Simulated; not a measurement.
An input and the part of its output that reports the observables at the nuclei.

The cell is a structure deposited in the COD (the cell was measured well above room temperature), its atoms then relaxed with PBE in this cell.

```yaml
crystal:
  lattice:
    - [-3.51325, 3.51325, 3.12115]
    - [3.51325, -3.51325, 3.12115]
    - [3.51325, 3.51325, -3.12115]
  atoms:
    - { symbol: Lu, position: [0.75, 0.25, 0.5] }
    - { symbol: Lu, position: [0.0, 0.0, 0.0] }
    - { symbol: V, position: [0.5, 0.5, 0.0] }
    - { symbol: V, position: [0.25, 0.75, 0.5] }
    - { symbol: O, position: [0.5123424207, 0.3247425713, 0.1875998494] }
    - { symbol: O, position: [0.0747425713, 0.3871427219, 0.3124001506] }
    - { symbol: O, position: [0.1371427219, 0.3247425713, 0.8124001506] }
    - { symbol: O, position: [0.0747425713, 0.7623424207, 0.6875998494] }
    - { symbol: O, position: [0.2376575793, 0.9252574287, 0.3124001506] }
    - { symbol: O, position: [0.6752574287, 0.4876575793, 0.8124001506] }
    - { symbol: O, position: [0.6128572781, 0.9252574287, 0.6875998494] }
    - { symbol: O, position: [0.6752574287, 0.8628572781, 0.1875998494] }
kpoints:
  mp_grid: { grid: [5, 5, 5] }
scf:
  occupations: { method: fermi_dirac, width: 0.02 }
hamiltonian:
  xc: r2scan
  pseudopotentials: { kind: paw }
output:
  forces: true
  stress: true
  populations: true
  efg:
    quadrupole_moments_barn: { Lu: 3.49, V: -0.052, O: -0.02558 }
    contact_densities: true
```

```sh
dft run input.yaml --threads 1 --pin off --max-ram 2560MiB --backend cpu --events-out ev --progress --plain --runs-dir out
```

Of the output, the block on the nuclei alone is shown; the set-up, the SCF iterations, energies, forces and stress are cut. One atom of each set with nearly equal values is shown.

```
--- PAW observables at the nuclei: V_zz in 10²¹ V/m², potentials from the cell's mean, atoms counted from 1 ---
  atom   1  Lu V_zz =   +14.382248   η = 0.0000   by run symmetry: allowed   C_q = +1213.6866 MHz
            electrostatic potential = -13866.751547 V   contact ρ = 6961495.123414 e/Å³
  atom   3  V  V_zz =    -3.508451   η = 0.0000   by run symmetry: allowed   C_q = +4.4114 MHz
            electrostatic potential = -2688.755628 V   contact ρ = 65951.807980 e/Å³
  atom   5  O  V_zz =    +2.089975   η = 0.9035   by run symmetry: allowed   C_q = -1.2927 MHz
            electrostatic potential = -624.340535 V   contact ρ = 2153.080025 e/Å³
```

Hardware: 1 thread of Arm Neoverse V2 (aarch64; 8 cores open to the job, memory cap 2.5 GiB, no GPU), a shared host with a load of 0.5 a core. Wall time 42 s, CPU time 42 s, peak memory 0.93 GiB.

The largest force is 0.3 eV/Å, so the atoms aren't at the calculated equilibrium and relaxing them would move these values. Without spin–orbit coupling the gradients at and beside Lu can be off by some per cent, at some sites by more.
